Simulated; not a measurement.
NaSbSe2 as one 4-atom ordering (R-3m) on the rocksalt lattice (r2SCAN geometry), in the program:

```
Na Sb Se
1.0
     2.06244    1.19075    7.02045
    -2.06244    1.19075    7.02045
     0.00000   -2.38150    7.02045
Na Sb Se
1 1 2
Cartesian
  2.0624 1.1907 7.0205
  0.0000 0.0000 10.5307
  0.0000 0.0000 5.1568
  0.0000 0.0000 15.9046
```

G0W0@PBE with 389 empty bands, a screening cutoff of 140 eV and a 4×4×4 mesh (PAW, contour deformation) gives 1.236 eV over the mesh points, from a PBE gap of 0.726 eV; it sums over 417 bands with 373 plane waves in the screening and a wave cutoff of 420 eV. G0W0 values are finite-basis, finite-mesh values. Spin-unpolarised throughout. Whether this structure exists isn't addressed.

Task: Estimate the gap with starting point r2SCAN.

Result: 1.359 eV (+0.123 eV), from a Kohn-Sham gap of 1.011 eV.

Task: Estimate the gap with empty bands 168, screening cutoff 80 eV.

Result: 1.172 eV (-0.064 eV), from a Kohn-Sham gap of 0.726 eV.

Spin-orbit coupling is left out, which matters wherever the heavy atoms make up the band edges.

Run times: 3 timed runs behind this (inputs of 4 atoms) needed 54 s to 3.9 min of wall time each, on 2 threads of AMD EPYC 9R45 (Zen 5). Launch command: `dft run input.yaml --threads 2 --pin off --max-ram 3686MiB --backend cpu --events-out ev --progress --plain --runs-dir out`. The hosts were shared with other jobs. The program was a development build.
